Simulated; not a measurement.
Theory: DFT PBE, scalar-relativistic, plane waves, PAW. All cells share a 420 eV cutoff and Γ-centred k meshes spaced about 0.3 Å⁻¹ or finer (0.25 for metals, 2π included). No spin polarisation.

Relaxed structures of HfZrSe3, with energies over the first row. Coordination counts Se atoms around Hf and Zr (those within 1.25 times the shortest such distance or 1.15 times the sum of covalent radii).

```
#  form                        sites  V (Å³/atom)  coordination  ΔE (meV/atom)
1   R-3         Zr 6c; Hf 6c; Se 18f         24.0    Hf 6, Zr 6              0
2  P3m1  Zr 1b; Hf 1a; Se 1b, 1c, 1a         25.6    Hf 6, Zr 6             23
3  P3m1  Zr 1b; Hf 1a; Se 1b, 1c, 1c         24.8    Hf 6, Zr 6             34
```

A further structure, relaxed alike:

```
Zr Hf Se
1.0
     3.24179    1.87165    6.47881
    -3.24179    1.87165    6.47881
     0.00000   -3.74330    6.47881
Zr Hf Se
2 2 6
Direct
  0.00000 0.00000 0.00000
  0.50000 0.50000 0.50000
  0.33586 0.33586 0.33586
  0.66414 0.66414 0.66414
  0.24309 0.57848 0.92298
  0.92298 0.24309 0.57848
  0.57848 0.92298 0.24309
  0.75691 0.42152 0.07702
  0.07702 0.75691 0.42152
  0.42152 0.07702 0.75691
```

Task: Place it among the others.

Result: It is the lowest, 74 meV/atom below row 1, with space group R-3 (No. 148) and 23.6 Å³/atom. Counting Se atoms around Hf and Zr, this cell and row 1 both have Hf 6, Zr 6. Zr on its first site has 6 Se at 2.72 Å and 6 Hf at 3.74 Å; Zr on its second site has 6 Se at 2.71 Å and 2 Hf at 3.19 Å; Hf has 6 Se at 2.72–2.73 Å, 1 Zr at 3.19 Å, 3 Zr at 3.74 Å and 3 Hf at 3.74 Å; Se is surrounded by 2 Zr at 2.71–2.72 Å and 2 Hf at 2.72–2.73 Å.

The k mesh leaves some 4 meV/atom of noise in the energy of each metallic cell. No dispersion correction is applied, so the spacing and binding between layers, chains or molecules are poorly described (P3m1 at 25.6 Å³/atom, P3m1 at 24.8 Å³/atom), and this can change margins and order among such cells. Spin–orbit coupling, which can matter for Hf, is left out. Trial moments fell under 0.15 μB along the way in R-3 and P3m1; another start might hold them. Cells relaxed within their symmetry can be saddle points. Some structure types and database cells were kept out of the candidates from the start, so a known form may be missing.

Wall time of the runs with 5 to 10 atoms in the input, where recorded: PBE single point (4 runs), 38 to 54 s each; PBE cell relaxation (4 runs), 5.1 to 7.7 min each. They ran on one thread of Intel Xeon Platinum 8259CL (Skylake/Cascade Lake). Launch command: `dft run input.yaml --threads 1 --pin off --max-ram 2560MiB --backend cpu --events-out ev --progress --plain --runs-dir out`. The times give a sense of scale, and aren't a controlled comparison. The hosts were shared, and the program was a development build.
